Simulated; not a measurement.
# An As vacancy next to H started in the widest void in zincblende InAs, 64 atoms, charge +1

All numbers come from an electronic-structure code (PAW, plane waves, no spin–orbit coupling) at the single k point (¼, ¼, ¼) without its symmetry partners. The atoms were relaxed with PBEsol in a fixed cell; other functionals are single points on those atoms unless said otherwise. The valence top and gap of the host come from its small cell on a dense mesh, with the band extrema sought between the mesh points, lined up by the mean potential, PBEsol gap 0.00 eV, r²SCAN gap 0.14 eV. The charge correction uses an assumed dielectric constant of 15.1.

Relaxed structure:

```
In As H
1.0
    12.17468    0.00000    0.00000
     0.00000   12.17468    0.00000
     0.00000    0.00000   12.17468
In As H
32 31 1
Direct
  0.00206 0.99878 0.99953
  0.99893 0.99563 0.49985
  0.00537 0.49815 0.00080
  0.00291 0.49961 0.49693
  0.50143 0.00203 0.00072
  0.50279 0.99958 0.49690
  0.50383 0.50044 0.00248
  0.51168 0.50853 0.49602
  0.25174 0.24843 0.99863
  0.25514 0.25183 0.49972
  0.24948 0.74886 0.99959
  0.24931 0.74538 0.49719
  0.75215 0.24603 0.99973
  0.74863 0.24600 0.49726
  0.75016 0.74682 0.00405
  0.73461 0.73136 0.50856
  0.25101 0.99869 0.24947
  0.24981 0.00004 0.74929
  0.25233 0.49744 0.24915
  0.25195 0.49693 0.74575
  0.75211 0.99520 0.25227
  0.75468 0.99768 0.74591
  0.75453 0.49523 0.24873
  0.77307 0.48224 0.76756
  0.00201 0.24772 0.24947
  0.00332 0.24648 0.74910
  0.99851 0.74880 0.25217
  0.00105 0.75135 0.74583
  0.50075 0.24921 0.24920
  0.50031 0.24869 0.74563
  0.49839 0.75116 0.24876
  0.48557 0.76970 0.76742
  0.12687 0.12357 0.12395
  0.12700 0.12359 0.62124
  0.12627 0.62441 0.12714
  0.12559 0.62296 0.62446
  0.62759 0.12292 0.12728
  0.62627 0.12215 0.62447
  0.62655 0.62331 0.12883
  0.37688 0.37363 0.12283
  0.38374 0.38047 0.62050
  0.37523 0.87484 0.12203
  0.37396 0.87473 0.61958
  0.87811 0.37192 0.12208
  0.87800 0.37075 0.61960
  0.87683 0.87354 0.12453
  0.86935 0.86601 0.61922
  0.37632 0.12391 0.37373
  0.37676 0.12432 0.87264
  0.37624 0.62374 0.37277
  0.37611 0.62057 0.87426
  0.87653 0.12267 0.37436
  0.87683 0.12251 0.87329
  0.87223 0.62295 0.37744
  0.88047 0.62834 0.87775
  0.12714 0.37305 0.37381
  0.12751 0.37337 0.87268
  0.12587 0.87325 0.37431
  0.12578 0.87350 0.87331
  0.62713 0.37321 0.37289
  0.62402 0.37266 0.87429
  0.62610 0.86894 0.37740
  0.63166 0.87705 0.87776
  0.61689 0.61443 0.55138
```

Chemical potentials μ are those of reference phases of the elements at zero temperature by the same functional (the usual solids, diamond for C, grey Sn, and the molecules H2, N2, O2, F2, Cl2, Br2 and S8).

| functional | E(defect) − E(host) − Σ nμ + q·E_VBM (eV) | monopole (eV) | alignment (eV) | formation energy at E_F = VBM (eV) | moment (μB) | wall time, shared host |
| --- | --- | --- | --- | --- | --- | --- |
| PBEsol | 2.33 | 0.11 | -0.18 | 2.26 | 1.0 | 19 s on NVIDIA GB200 (relaxation) |

(1) Estimate the formation energy and moment that r²SCAN gives on these atoms.

(2) How does the monopole term follow by hand for this cubic cell?

r²SCAN one-electron levels near the gap (the ten most localised at most), from the host's valence top, not corrected for the charge's images:

| level (eV) | spin | filling | atoms sharing it | element of the atom with most weight |
| --- | --- | --- | --- | --- |
| -0.25 | up | 1.00 | 43.5 | spread |
| -0.25 | up | 1.00 | 44.0 | spread |
| -0.23 | down | 1.00 | 43.5 | spread |
| -0.23 | down | 1.00 | 44.0 | spread |

The charge may sit partly in a band of the host, at the cell's one k point and not at the band edge; then the formation energy is too high and the charge correction doesn't apply as it stands.

All elements are taken at their own reference at once; growth conditions shift these energies, within the limits that competing phases set.

One k point and a cell of this size can leave errors of several tenths of an eV in such numbers.

## Answers

(1) 2.62 eV at E_F = VBM (2.69 eV before the monopole term 0.11 eV and the alignment -0.18 eV), moment 1.0 μB.

(2) q²·α·e²/(4πε₀)/(2εL) with the Madelung constant α = 2.837 and e²/4πε₀ = 14.40 eV·Å: 1 × 2.837 × 14.40 / (2 × 15.1 × 12.175) = 0.11 eV.

The relaxed coordinates show that hydrogen has left the void and entered the arsenic vacancy, where it sits between two of the four surrounding In atoms, somewhat closer to one. This suggests an In–H–In three-centre bond with hydridic character, as expected when electropositive cation dangling bonds meet hydrogen. These two In atoms are drawn towards the vacant site, while the other two move outwards.

The moment of 1.0 μB reflects an odd electron count and is no evidence of a spin localised on the vacancy. The listed levels are filled in both spin channels and spread over much of the cell, as host valence states would be, so the unpaired electron probably occupies a conduction-like state. The vanishing PBEsol gap contradicts the known semiconducting nature of InAs; semilocal exchange and correlation place the In s-derived conduction edge too low, and r²SCAN only partly repairs this. Whether hydrogen is bound to the vacancy energetically remains open without the energies of the two separate defects.
